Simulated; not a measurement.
A single-point calculation of TiO₂ on the sites of monoclinic HfO2 (relaxed group P2_1/c) with the program, at the level r2SCAN. The geometry is the r2SCAN minimum.

input.yaml:
```yaml
crystal:
  lattice:
    - [4.8034638742, 0.0, -0.018477579]
    - [0.0, 4.8665845341, 0.0]
    - [-0.8448343849, 0.0, 4.9689819188]
  atoms:
    - { symbol: Ti, position: [0.2770109266, 0.4454957368, 0.7145491956] }
    - { symbol: Ti, position: [0.7229890734, 0.9454957368, 0.7854508044] }
    - { symbol: Ti, position: [0.7229890734, 0.5545042632, 0.2854508044] }
    - { symbol: Ti, position: [0.2770109266, 0.0545042632, 0.2145491956] }
    - { symbol: O, position: [0.4463089557, 0.7419958939, 0.9634471535] }
    - { symbol: O, position: [0.5536910443, 0.2419958939, 0.5365528465] }
    - { symbol: O, position: [0.5536910443, 0.2580041061, 0.0365528465] }
    - { symbol: O, position: [0.4463089557, 0.7580041061, 0.4634471535] }
    - { symbol: O, position: [0.0635758105, 0.3224640599, 0.3521157703] }
    - { symbol: O, position: [0.9364241895, 0.8224640599, 0.1478842297] }
    - { symbol: O, position: [0.9364241895, 0.6775359401, 0.6478842297] }
    - { symbol: O, position: [0.0635758105, 0.1775359401, 0.8521157703] }
kpoints:
  mp_grid: { grid: [6, 6, 6] }
  band_path:
    path:
      - [0.0, 0.0, 0.0]
      - [0.0, 0.5, 0.0]
      - [0.0, 0.5, 0.5]
      - [0.0, 0.0, 0.5]
      - [-0.5, 0.0, 0.5]
      - [-0.5, 0.5, 0.5]
      - [-0.5, 0.5, 0.0]
      - [-0.5, 0.0, 0.0]
    npoints: 1
hamiltonian:
  xc: r2scan
scf:
  occupations: { method: fixed }
  n_extra_bands: 7
output:
  forces: true
  stress: true
  eigenvalues: true
```

Q: It took 14 s on 1 × NVIDIA H100 80GB HBM3 with 2 threads of AMD EPYC 7R13 Processor (Zen 3) (shared host), load about 2.7 per core. What peak of host memory did it reach?

A: About 1.4 GiB.

The output, standing remarks left out:
```
scf.n_extra_bands = 7 over 48 filled bands (N_el = 96.0): the run solves 55 bands
Pseudopotential: Ti, paw, valence charge 12, recommended cutoff 500 eV (meta_gga)
Pseudopotential: O, paw, valence charge 6, recommended cutoff 500 eV (meta_gga)
Functional definition: r2SCAN
Crystal: 12 atoms, lattice volume = 116.081 Å³
Basis set: ecut = 500 eV, 2947 PW (Γ)
Symmetry: 4 space group operations
Space group: P21/c (ITA 14)
k-points: 80 of 216
SCF iter   1: HF=-14584.653335 eV  Δρ=2.66e-2  dr2=9.42e-1
SCF iter   2: HF=-14584.842459 eV  Δρ=1.24e-2  dr2=8.69e-2
SCF iter   3: HF=-14584.834892 eV  Δρ=4.46e-3  dr2=1.22e-2
SCF iter   4: HF=-14584.836739 eV  Δρ=1.34e-3  dr2=1.37e-3
SCF iter   5: HF=-14584.836237 eV  Δρ=4.01e-4  dr2=1.39e-4
SCF iter   6: HF=-14584.836530 eV  Δρ=1.29e-4  dr2=3.08e-5
SCF iter   7: HF=-14584.836775 eV  Δρ=3.70e-5  dr2=2.19e-6
SCF iter   8: HF=-14584.836775 eV  Δρ=1.39e-5  dr2=2.64e-7
SCF iter   9: HF=-14584.836775 eV  Δρ=1.50e-6  dr2=3.35e-9
SCF 1 converged in 9 iterations: F = -14584.836775 eV  dr2 = 3.35e-9
SCF converged after 9 iterations
Free energy (F): -14584.836775 eV
Fermi energy:    9.980452 eV
--- Per-component energies (eV) ---
  E_band       = -756.836193
  E_kinetic    = 2508.276037
  E_local      = -5691.746525
  E_nonlocal   = 386.126910
  E_hartree    = 2168.143072
  E_xc         = -967.923418
  E_vxc        = -1388.757024
  E_paw        = -5495.802126
  E_vpaw       = -997.705191
  E_vtau       = 90.673784
  E_ewald      = -7490.650048
  E_core_change = -1.269356
--- Forces (eV/Å), atoms counted from 1 ---
  atom   1  Ti      0.00069    -0.00042    -0.00082
  atom   2  Ti    -0.00069    -0.00042      0.00082
  atom   3  Ti    -0.00069      0.00042      0.00082
  atom   4  Ti      0.00069      0.00042    -0.00082
  atom   5  O     -0.00189      0.00059    -0.00007
  atom   6  O       0.00189      0.00059      0.00007
  atom   7  O       0.00189    -0.00059      0.00007
  atom   8  O     -0.00189    -0.00059    -0.00007
  atom   9  O     -0.00054    -0.00071      0.00063
  atom  10  O       0.00054    -0.00071    -0.00063
  atom  11  O       0.00054      0.00071    -0.00063
  atom  12  O     -0.00054      0.00071      0.00063
--- Stress (GPa, compression-positive) ---
        0.024663       0.000000      -0.003792
        0.000000       0.020456       0.000000
       -0.003785       0.000000       0.007182
  P = ⅓ Tr σ = 0.0174 GPa (0.174 kbar)
```

bands.tsv, columns around the gap (it counts bands from 0):
```tsv
# k_distance	band_43	band_44	band_45	band_46	band_47	band_48	band_49	band_50	band_51
# fermi_ev = 9.980452
# [0, 0, 0] at k_distance = 0.000000
# [0, 0.5, 0] at k_distance = 0.645544
# [0, 0.5, 0.5] at k_distance = 1.278203
# [0, 0, 0.5] at k_distance = 1.923746
# [-0.5, 0, 0.5] at k_distance = 2.587593
# [-0.5, 0.5, 0.5] at k_distance = 3.233136
# [-0.5, 0.5, 0] at k_distance = 3.865796
# [-0.5, 0, 0] at k_distance = 4.511339
# levels_relative_to = fermi_ev
0.000	-1.091	-0.712	-0.605	-0.055	0.000	2.828	2.929	3.299	3.417
0.646	-1.338	-0.968	-0.968	-0.378	-0.378	3.233	3.233	3.570	3.570
1.278	-1.219	-1.143	-1.143	-0.873	-0.873	3.066	3.066	3.199	3.199
1.924	-1.371	-1.087	-1.087	-0.434	-0.434	3.029	3.029	3.245	3.245
2.588	-1.369	-1.106	-1.106	-0.660	-0.660	2.742	2.742	3.654	3.654
3.233	-1.452	-1.211	-1.211	-0.952	-0.952	2.955	2.955	3.289	3.289
3.866	-1.706	-1.002	-1.002	-0.786	-0.786	3.080	3.080	3.351	3.351
4.511	-0.883	-0.872	-0.781	-0.540	-0.103	2.697	3.245	3.252	3.396
```
In order the rows are Γ, Z, D, B, A, E, C₂, Y₂.

r2SCAN gives an indirect gap of 2.70 eV, from Γ to Y₂; the least direct gap is 2.80 eV at k = (-1/2, 0, 1/6). The mean stress is close to zero (0.02 GPa).

These are computed values for a spin-unpolarised cell that may be hypothetical; none is a measurement.
